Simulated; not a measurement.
# InAs (F-43m) under biaxial strain in the (111) plane

Wanted: the shifts of the zone-centre modes of InAs (F-43m) with strain.

Method: DFT LDA, scalar-relativistic, plane waves, PAW; PAW set soft_1.

The database entry behind the starting cell differs from later determinations by our own check (about 0.4 % short), so it need not match the best structure at ambient conditions.

## (1) Starting point

It takes space group F-43m (No. 216, cubic). The conventional cell has a = 6.036 Å, b = 6.036 Å, c = 6.036 Å, α = 90.00°, β = 90.00°, γ = 90.00°. Nearest to As lie 4 In at 2.61 Å. In has 4 As at 2.61 Å nearest. Farther neighbours are not listed.

Structure file:

```cif
data_structure
_symmetry_space_group_name_H-M 'F-43m'
_symmetry_Int_Tables_number 216
_cell_length_a 6.0360
_cell_length_b 6.0360
_cell_length_c 6.0360
_cell_angle_alpha 90.000
_cell_angle_beta 90.000
_cell_angle_gamma 90.000
_cell_volume 219.91
loop_
_atom_site_label
_atom_site_type_symbol
_atom_site_symmetry_multiplicity
_atom_site_Wyckoff_symbol
_atom_site_fract_x
_atom_site_fract_y
_atom_site_fract_z
_atom_site_occupancy
As1 As 4 c 0.25000 0.25000 0.25000 1
In1 In 4 a 0.00000 0.00000 0.00000 1
```

## (2) Relaxation

Harmonic phonons are second derivatives at a point where the forces vanish, and they are wanted at zero stress, so atoms and cell are relaxed first.

Contents of input.yaml:

```yaml
crystal:
  lattice:
    - [0.0, 3.018, 3.018]
    - [3.018, 0.0, 3.018]
    - [3.018, 3.018, 0.0]
  atoms:
    - { symbol: As, position: [0.75, 0.75, 0.75] }
    - { symbol: In, position: [0.0, 0.0, 0.0] }
kpoints:
  mp_grid: { grid: [12, 12, 12] }
hamiltonian:
  xc: lda
  pseudopotentials: { kind: paw, paw: { folder: soft_1 }, xc_functional: pbe }
scf:
  occupations: { method: gaussian, width: 0.1 }
output:
  forces: true
  stress: true
  eigenvalues: true
  write_density: true
  write_potential: true
  elf: true
  volumetric_format: npy
relax:
  adjacent_minimum: "off"
  f_tol: 0.005
  max_steps: 80
  cell: { stress_tol: 0.05 }
```

Started as:

```sh
$ dft run input.yaml --threads 4 --pin off --max-ram 10240MiB --backend cpu --events-out ev --progress --plain --runs-dir out
```

Numbers of over 12 decimals in the logs are rounded to 6 here.

The program printed:

```text
Engine: dft, aarch64-unknown-linux-gnu
Pseudopotentials: kind: paw
Pseudopotential: As, paw, valence charge 15, recommended cutoff 420 eV (normal), soft_1/As.paw
Pseudopotential: In, paw, valence charge 13, recommended cutoff 420 eV (normal), soft_1/In.paw
Functional definition: SPW92
  exchange = slater_x
  correlation = pw_c
Crystal: 2 atoms, lattice volume = 54.978 Å³
Basis set: ecut = 420 eV, 1067 PW (Γ)
Bands: 18, of which v1, the nominal top of the filled ones, is band 14 counted from 1 (13 counted from 0)
Symmetry: 24 space group operations
Space group: F-43m (ITA 216), of the structure as read, at distance tolerance 3.8e-5 Å
k-points: 72 of 1728 (time reversal used)
Non-local potential: As, projectors of the file, l = 0: 2, l = 1: 2, l = 2: 3, l = 3: 1
Non-local potential: In, projectors of the file, l = 0: 2, l = 1: 2, l = 2: 2, l = 3: 1
PAW form: soft (Blöchl's): semilocal exchange-correlation on the pseudo side does not see the compensation charge
PAW frozen core: As, regenerated for the run's functional, and the local potential with it (the file was generated under x = pbe(κ = 0.804, μ = 0.219515), c = pbe(β = 0.066725))
PAW frozen core: In, regenerated for the run's functional, and the local potential with it (the file was generated under x = pbe(κ = 0.804, μ = 0.219515), c = pbe(β = 0.066725))
PAW one-centre angular grid: As, 590 points (default); XC on 64 Gauss nodes
PAW one-centre angular grid: In, 590 points (default); XC on 64 Gauss nodes
Initial density: superposition of atomic densities (chi_scale 0.1, normalization cell, long waves kept (reshape's long-wave potential 0.00 eV rms))
Initial wavefunctions: pseudopotential atomic-orbital guess
Functional: x = slater, c = lda
SCF iter   1: F=—  HF=-10231.428510 eV  |F-HF|=—  |Δ(HF+E_count)|=         —  Δρ=2.79e-2  dr2=3.80e-1  ethr=3.10e-3  ⟨swp⟩=6.0  Hψ=6483  notcnv=0
preconditioner: auto → none  [insulator: Δε(μ)=0.799 eV  Ē_g=14.686 eV  σ=0.100 eV  W_gap=0.80  n_scr=14 (ndim 8)  ℏωp=21.2 eV  f_vac=0.007  D(μ)=0.03/eV (n_scr^D=0)  ε∞_Penn≈3.1]
SCF iter   2: F=—  HF=-10231.320164 eV  |F-HF|=—  |Δ(HF+E_count)|=   1.08e-1  Δρ=1.24e-2  dr2=6.29e-2  ethr=1.36e-3  ⟨swp⟩=2.0  Hψ=2159  notcnv=0
SCF iter   3: F=—  HF=-10231.305442 eV  |F-HF|=—  |Δ(HF+E_count)|=   1.47e-2  Δρ=2.51e-3  dr2=7.75e-3  ethr=2.25e-4  ⟨swp⟩=2.6  Hψ=2371  notcnv=0
SCF iter   4: F=—  HF=-10231.302143 eV  |F-HF|=—  |Δ(HF+E_count)|=   3.30e-3  Δρ=6.61e-4  dr2=1.15e-4  ethr=2.77e-5  ⟨swp⟩=2.0  Hψ=2305  notcnv=0
SCF iter   5: F=—  HF=-10231.302167 eV  |F-HF|=—  |Δ(HF+E_count)|=   2.41e-5  Δρ=1.75e-4  dr2=5.70e-6  ethr=4.10e-7  ⟨swp⟩=3.0  Hψ=2305  notcnv=0
SCF iter   6: F=—  HF=-10231.302173 eV  |F-HF|=—  |Δ(HF+E_count)|=   6.16e-6  Δρ=1.24e-5  dr2=3.42e-8  ethr=3.57e-10  ⟨swp⟩=8.3  Hψ=9766  notcnv=0
SCF iter   7: F=-10231.302173 eV  HF=-10231.302173 eV  |F-HF|=1.56e-8  |Δ(HF+E_count)|=   1.80e-8  Δρ=4.62e-6  dr2=1.05e-8  ethr=1.22e-10  ⟨swp⟩=8.1  Hψ=8270  notcnv=0
SCF 1 converged in 7 iterations: F = -10231.302173 eV  dr2 = 1.05e-8
  greatest PAW one-centre occupation: 0.999 electrons in one spin orbital (limit 2), on the As atom at site 0 (counted from 0), in its partial waves of l = 2
relax step   1: F+E_penalty+E_count = -10231.30217341 eV  Δ(F+E_penalty+E_count) = +0.000e0 eV  max|allowed force component| = 1.070e-16 eV/Å  Δτ_max = 0.0000 Å  P = -0.302 GPa  Ω = 54.978 Å³  (7 SCF iters, dr2 threshold 1.00e-7 eV, accepted)
Crystal: 2 atoms, lattice volume = 54.604 Å³
Initial density: handed on by an earlier stage of this run
Initial wavefunctions: those handed on with the density
iter 1 solved again at ethr=2.23e-7 eV; its pass at ethr=3.10e-3 eV (dr2=6.26e-5 eV) is discarded
SCF iter   1: F=—  HF=-10231.302474 eV  |F-HF|=—  |Δ(HF+E_count)|=         —  Δρ=2.57e-4  dr2=5.31e-5  ethr=2.23e-7  ⟨swp⟩=2.0  Hψ=7413  notcnv=0
preconditioner: auto → none  [insulator: Δε(μ)=0.728 eV  Ē_g=14.678 eV  σ=0.100 eV  W_gap=0.79  n_scr=14 (ndim 8)  ℏωp=21.3 eV  f_vac=0.084  D(μ)=0.03/eV (n_scr^D=0)  ε∞_Penn≈3.1]
SCF iter   2: F=—  HF=-10231.302460 eV  |F-HF|=—  |Δ(HF+E_count)|=   1.37e-5  Δρ=1.08e-4  dr2=5.90e-6  ethr=1.90e-7  ⟨swp⟩=2.0  Hψ=1557  notcnv=0
SCF iter   3: F=—  HF=-10231.302459 eV  |F-HF|=—  |Δ(HF+E_count)|=   9.73e-7  Δρ=3.81e-5  dr2=8.66e-7  ethr=2.11e-8  ⟨swp⟩=2.0  Hψ=2304  notcnv=0
SCF iter   4: F=-10231.302459 eV  HF=-10231.302459 eV  |F-HF|=4.45e-9  |Δ(HF+E_count)|=   1.27e-7  Δρ=8.15e-6  dr2=1.82e-8  ethr=7.14e-10  ⟨swp⟩=9.9  Hψ=9542  notcnv=0
SCF 2 converged in 4 iterations: F = -10231.302459 eV  dr2 = 1.82e-8
  Residual-converged pass: ⟨swp⟩=1.0  Hψ=1585  notcnv=0  max |occ|·‖R‖ = 7.1e-9 eV (tolerance 1.0e-8 eV)  dr2=1.82e-8  dr2_onsite=7.95e-9  max |Δocc| = 6.4e-11
relax step   2: F+E_penalty+E_count = -10231.30245919 eV  Δ(F+E_penalty+E_count) = -2.858e-4 eV  max|allowed force component| = 3.267e-17 eV/Å  Δτ_max = 0.0000 Å  P = +0.106 GPa  Ω = 54.604 Å³  energy of the carried Pulay correction = +5.320e-5 eV  (4 SCF iters, dr2 threshold 2.00e-7 eV, accepted)
Crystal: 2 atoms, lattice volume = 54.700 Å³
iter 1 solved again at ethr=1.44e-8 eV; its pass at ethr=3.10e-3 eV (dr2=4.04e-6 eV) is discarded
SCF iter   1: F=—  HF=-10231.302478 eV  |F-HF|=—  |Δ(HF+E_count)|=         —  Δρ=6.51e-5  dr2=3.55e-6  ethr=1.44e-8  ⟨swp⟩=2.0  Hψ=7317  notcnv=0
preconditioner: auto → none  [insulator: Δε(μ)=0.722 eV  Ē_g=14.671 eV  σ=0.100 eV  W_gap=0.79  n_scr=14 (ndim 8)  ℏωp=21.3 eV  f_vac=0.086  D(μ)=0.03/eV (n_scr^D=0)  ε∞_Penn≈3.1]
SCF iter   2: F=—  HF=-10231.302477 eV  |F-HF|=—  |Δ(HF+E_count)|=   1.01e-6  Δρ=2.62e-5  dr2=3.67e-7  ethr=1.27e-8  ⟨swp⟩=2.0  Hψ=1562  notcnv=0
SCF iter   3: F=—  HF=-10231.302477 eV  |F-HF|=—  |Δ(HF+E_count)|=   8.68e-8  Δρ=9.71e-6  dr2=5.42e-8  ethr=1.31e-9  ⟨swp⟩=2.0  Hψ=2299  notcnv=0
SCF iter   4: F=-10231.302477 eV  HF=-10231.302477 eV  |F-HF|=1.13e-10  |Δ(HF+E_count)|=   1.00e-8  Δρ=1.82e-6  dr2=9.61e-10  ethr=9.99e-11  ⟨swp⟩=7.8  Hψ=6912  notcnv=0
SCF 3 converged in 4 iterations: F = -10231.302477 eV  dr2 = 9.61e-10
relax step   3: F+E_penalty+E_count = -10231.30247685 eV  Δ(F+E_penalty+E_count) = -1.766e-5 eV  max|allowed force component| = 2.880e-17 eV/Å  Δτ_max = 0.0000 Å  P = -0.001 GPa  Ω = 54.700 Å³  energy of the carried Pulay correction = +3.944e-5 eV  (4 SCF iters, dr2 threshold 2.80e-8 eV, accepted)
Initial wavefunctions: pseudopotential atomic-orbital guess (no wavefunctions were taken with the density)
iter 1 solved again at ethr=6.82e-8 eV; its pass at ethr=3.10e-3 eV (dr2=1.91e-5 eV) is discarded
SCF iter   1: F=—  HF=-10231.302437 eV  |F-HF|=—  |Δ(HF+E_count)|=         —  Δρ=5.01e-6  dr2=2.59e-9  ethr=6.82e-8  ⟨swp⟩=3.0  Hψ=10007  notcnv=0
eigensolver tolerance schedule: the retry pair's looser diagonalisation over-reported the residual by 7385.35 of it (diagonalisation noise at 0.19 of the residual, at the tolerance the schedule requests for it); recorded, not acted on — ethr = c·dr2/N_el stays at c = 1.0e-1
SCF iter   2: F=—  HF=-10231.302436 eV  |F-HF|=—  |Δ(HF+E_count)|=   8.90e-7  Δρ=2.61e-6  dr2=9.36e-10  ethr=9.24e-12  ⟨swp⟩=3.0  Hψ=2688  notcnv=0
SCF iter   3: F=—  HF=-10231.302436 eV  |F-HF|=—  |Δ(HF+E_count)|=  6.00e-10  Δρ=5.70e-7  dr2=1.37e-10  ethr=3.34e-12  ⟨swp⟩=2.9  Hψ=1913  notcnv=0
SCF iter   4: F=-10231.302436 eV  HF=-10231.302436 eV  |F-HF|=3.64e-12  |Δ(HF+E_count)|=  3.64e-11  Δρ=1.51e-7  dr2=7.64e-12  ethr=1.00e-12  ⟨swp⟩=4.0  Hψ=5956  notcnv=0
SCF 4 converged in 4 iterations: F = -10231.302436 eV  dr2 = 7.64e-12
relax step   4: F+E_penalty+E_count = -10231.30243580 eV  Δ(F+E_penalty+E_count) = +4.105e-5 eV  max|allowed force component| = 2.389e-17 eV/Å  Δτ_max = 0.0000 Å  P = -0.002 GPa  Ω = 54.700 Å³  stress off target by 1.52e-3 GPa  SCF on the basis re-selected at this cell (its energy is not comparable with the rows above)  (4 SCF iters)
basis re-selected at this cell: Δ(F+E_penalty+E_count) = +4.105e-5 eV, ΔP = -0.000 GPa vs the last step (what re-selecting the basis moved, of the pressure what is left beyond the Pulay correction that the steps carried, after the strain that the cell walked since its last selection, with what the two solves' SCF thresholds leave and, on support functions, any second-order correction that the steps lacked; it is no m [...]
SCF converged after 4 iterations
Free energy (F): -10231.302436 eV
Harris-Foulkes:  -10231.302436 eV  (|F-HF|=3.64e-12)
Internal energy: -10231.302286 eV  (E = F + TS)
E sigma→0 (E₀):  -10231.302361 eV
Entropy (-TS):   -0.000149 eV (-0.075 meV/atom)
Fermi energy:    7.556940 eV
--- Per-component energies (eV) ---
  E_band       = -323.908764
  E_kinetic    = 318.612271
  E_local      = -3471.973669  (includes V_loc(G=0)·N_el)
  E_nonlocal   = -59.464318
  E_hartree    = 1725.487374
  E_xc         = -212.397231
  E_vxc        = -164.759371  (∫ρ·V_xc dr)
  E_paw        = -6001.858080  (= ΣΔE_a)
  E_vpaw       = -397.298490  (= ΣTr[D̂ρ^β])
  E_aug_tail   = 0.000082  (compensation charges beyond the density's cutoff)
  E_ewald      = -2532.068479
  E_core_change = 2.359764  (= ΣΔE_core)
  E_smearing   = -0.000149  (= −TS)
  E_closure    = -0.000000  (closes the sum)
  Σ components = -10231.302436   (vs F -10231.302436, Δ=0.00e0)
--- Forces (eV/Å), atoms counted from 1 ---
  atom   1  As    -0.00000000     0.00000000    -0.00000000
  atom   2  In    -0.00000000    -0.00000000     0.00000000
  max |Σ_I F_I| component: 4.68e-17 eV/Å
--- Stress (GPa, compression-positive) ---
       -0.001516      -0.000000      -0.000000
       -0.000000      -0.001516       0.000000
       -0.000000      -0.000000      -0.001516
  P = ⅓ Tr σ = -0.0015 GPa (-0.015 kbar)
--- Band table (eV; the first three rows and the last of 72) ---
  k-point 0: bands = [... 10 lower, -4.5071, 7.1124, 7.4992, 7.4992, 7.4992, 11.3397, 11.3397, 11.3397]
  k-point 1: bands = [... 10 lower, -4.4324, 6.1301, 7.4048, 7.4048, 8.2213, 11.3622, 11.4776, 11.4776]
  k-point 2: bands = [... 10 lower, -4.2171, 4.8973, 7.1760, 7.1760, 8.6238, 11.7281, 11.7920, 11.7920]
  k-point 71: bands = [... 10 lower, -2.3912, 1.6729, 4.4770, 4.5506, 11.6601, 11.7171, 12.3976, 13.4863]
--- Relaxed structure (3 steps of the walk, 3 accepted, 1 SCFs on fresh bases) ---
  F+E_penalty+E_count = -10231.30243580 eV   max|allowed force component| = 2.389e-17 eV/Å   (the final SCF, on the basis selected at the relaxed cell)
  cell:  # Å, volume = 54.7002 Å³
    - [0, 3.012912, 3.012912]
    - [3.012912, 0, 3.012912]
    - [3.012912, 3.012912, 0]
  atoms:
    - { symbol: As, position: [0.750000, 0.750000, 0.750000] }
    - { symbol: In, position: [0, 0, 0] }
```

Wall time 8.9 s (4 threads of Arm Neoverse V1, shared host); peak memory 0.42 GiB.

The steps of the relaxation:

```tsv
step	energy less that of the first step (eV)	largest force component (eV/Å)	pressure (GPa)	volume (Å³)
1	0.0000	0.0000	-0.30	54.98
2	-0.0003	0.0000	0.11	54.60
3	-0.0003	0.0000	0.00	54.70
4*	-0.0003	0.0000	0.00	54.70
```

Relaxation steps marked * repeat the geometry before them on a plane-wave basis chosen anew for their cell, so energy and pressure can jump there.

The run keeps the 24 symmetry operations that it works with, so distortions that break them were not tested.

```tsv
conventional cell, symmetrised	before	after	change
a (Å)	6.036	6.026	-0.2 %
b (Å)	6.036	6.026	-0.2 %
c (Å)	6.036	6.026	-0.2 %
volume (Å³/atom)	27.49	27.35	-0.5 %
```

Final coordinates:

```xyz
2
Lattice="0.0000 3.0129 3.0129 3.0129 0.0000 3.0129 3.0129 3.0129 0.0000" Properties=species:S:1:pos:R:3 pbc="T T T"
As    4.5194    4.5194    4.5194
In    0.0000    0.0000    0.0000
```

This step gave:

```yaml
pressure: -0.001516 GPa
volume_per_atom: 27.35 Å³
gap_on_the_k_mesh: 0 eV
```

ELF in the ac plane of a cell with a along [110], b along [-110] and c along [001] of the cube at fractional y = 0.000, with atoms of As and In within 0.2 Å of it. It is the smooth field of the valence electrons, not physical close to the nuclei.

Ten even steps from '_' (0.01) to '@' (0.71), each cell a mean:
```
__..----------------::____..----------------::__
::------::......::----::::------::......::----::
------::..______..::----------::..______..::----
--::::..__________..::::--::::..__________..::::
....________________........________________....
________________________________________________
__________......__________________......________
______..--==++==::____________..--==++==::______
____..==##%%%%##++--________..==##%%%%##++--____
__..==##%%%%%%%%%%++::____..==##%%%%%%%%%%++::__
..::**%%%%++==##%%##==....::**%%%%++==##%%##==..
::==%%@@**....==%%%%**--::==%%@@**....==%%%%**--
--==##@@##--::++@@@@++----==##@@##--::++@@@@++--
----++@@@@####%%@@##--------++@@@@####%%@@##----
..::--**@@@@@@@@##==::....::--**@@@@@@@@##==::..
____::--**######==--..______::--**######==--..__
```
Columns run along a (8.5 Å), rows up along c (6.0 Å), edges of the conventional cell, whose origin can differ from the input's. Atoms in or near the plane, at fractional coordinates: As at (0.75, 0.25), As at (0.25, 0.25), In at (0.50, 0.00), In at (0.00, 0.00).

Electrostatic potential energy in the ac plane of a cell with a along [110], b along [-110] and c along [001] of the cube at fractional y = 0.000, with atoms of As and In within 0.2 Å of it. With pseudopotentials it is smooth inside the atoms' cores, unlike the true potential.

Values in eV, 9 rows by 16 columns, each cell a mean:
```
-29 -16   6  10  11   8  -8 -27 -29 -16   6  10  11   8  -8 -27
 -2   5  10  11  11  10   7   0  -2   5  10  11  11  10   7   0
 10  11  11  11  11  11  11  11  10  11  11  11  11  11  11  11
 12  12  12  11  11  11  12  12  12  12  12  11  11  11  12  12
 12  12  11   9   9  10  11  12  12  12  11   9   9  10  11  12
 12  10   4  -5  -5   0   9  11  12  10   4  -5  -5   0   9  11
  9   8  -5   8  11  -6   6   9   9   8  -5   8  11  -6   6   9
-10   0  -1  -4  -2  -4   2  -8 -10   0  -1  -4  -2  -4   2  -8
-30 -20   4   6   6   6 -11 -29 -30 -20   4   6   6   6 -11 -29
```
Columns run along a (8.5 Å; values clipped at the 3rd and 97th percentile), rows up along c (6.0 Å), edges of the conventional cell, whose origin can differ from the input's. Atoms in or near the plane, at fractional coordinates: As at (0.75, 0.25), As at (0.25, 0.25), In at (0.50, 0.00), In at (0.00, 0.00).

Valence density in the ac plane of a cell with a along [110], b along [-110] and c along [001] of the cube at fractional y = 0.000, with atoms of As and In within 0.2 Å of it. It is the smooth field of the valence electrons, not physical close to the nuclei.

Ten steps, logarithmic in the rise over the least value, from '_' (0 e/Å³) to '@' (33 e/Å³), each cell a mean:
```
**++--..__________::==****++--..__________::==**
==--..____________..::====--..____________..::==
....________________........________________....
________________________________________________
________________________________________________
________________________________________________
________________________________________________
________________________________________________
__________....____________________....__________
________..::::....______________..::::....______
______..::****==::..__________..::****==::..____
____....==@@@@##::..________....==@@@@##::..____
......::==%%@@**::............::==%%@@**::......
--::....::--==--::....::--::....::--==--::....::
**==::..............--++**==::..............--++
##**--..________..::++**##**--..________..::++**
```
Columns run along a (8.5 Å), rows up along c (6.0 Å), edges of the conventional cell, whose origin can differ from the input's. Atoms in or near the plane, at fractional coordinates: As at (0.75, 0.25), As at (0.25, 0.25), In at (0.50, 0.00), In at (0.00, 0.00).

In this step the volume went from 27.49 to 27.35 Å³/atom.

## (3) Tight relaxation

At this level the gap closes at Γ, and partly filled states there would soften the modes. So, after a tight relaxation on a Γ-centred mesh that is not shown, the volume is relaxed again on 12×12×12 points shifted off Γ, the mesh of all runs that follow.

Contents of input.yaml:

```yaml
crystal:
  lattice:
    - [0.0, 3.0129116593, 3.0129116593]
    - [3.0129116593, 0.0, 3.0129116593]
    - [3.0129116593, 3.0129116593, 0.0]
  atoms:
    - { symbol: As, position: [0.75, 0.75, 0.75] }
    - { symbol: In, position: [0.0, 0.0, 0.0] }
kpoints:
  mp_grid: { grid: [12, 12, 12], shift: [0.5, 0.5, 0.5] }
hamiltonian:
  xc: lda
  pseudopotentials: { kind: paw, paw: { folder: soft_1 }, xc_functional: pbe }
scf:
  occupations: { method: gaussian, width: 0.015 }
output:
  forces: true
  stress: true
  eigenvalues: true
relax:
  adjacent_minimum: "off"
  f_tol: 0.001
  max_steps: 60
  cell: { stress_tol: 0.01, fix: [shape] }
```

The program printed:

```text
[...]
k-point 181: bands = [... 10 lower, -2.9568, 1.6471, 5.9293, 6.4053, 8.8639, 11.9039, 12.3294, 14.4356]
--- Relaxed structure (2 steps of the walk, 2 accepted, 1 SCFs on fresh bases) ---
[...]
cell:  # Å, volume = 54.6936 Å³
    - [0, 3.012789, 3.012789]
    - [3.012789, 0, 3.012789]
    - [3.012789, 3.012789, 0]
  atoms:
    - { symbol: As, position: [0.749981, 0.749981, 0.749981] }
    - { symbol: In, position: [1.8644640038842665e-5, 1.8644640038842665e-5, 1.8644640038842665e-5] }
[key lines of the parts left out:]
SCF converged after 7 iterations
Free energy (F): -10231.302744 eV
Fermi energy:    7.657223 eV
P = ⅓ Tr σ = 0.0018 GPa (0.018 kbar)
```

Run time: 16 s. Hardware: 4 threads; peak memory 0.51 GiB.

Little changed from the start: no atom moved by 0.005 Å and no cell edge by 0.1 %.

Numbers from this step:

```yaml
pressure: 0.001819 GPa
gap_on_the_k_mesh: 0.3625 eV
```

The largest force component left is 0.48 meV/Å and the pressure is 0.002 GPa, within the tolerances set. The cell now holds 27.35 Å³/atom.

[end of part 1 of 2]

[Logs are printed without paths, hosts, clocks, repeated set-up lines and the standing remarks that a program may print on its own settings, such as how far it seeks lower states.]

[Hosts, paths, dates, database ids (printed as entryN), source tags and the programs' standing remarks are cut or masked in the printed files.]
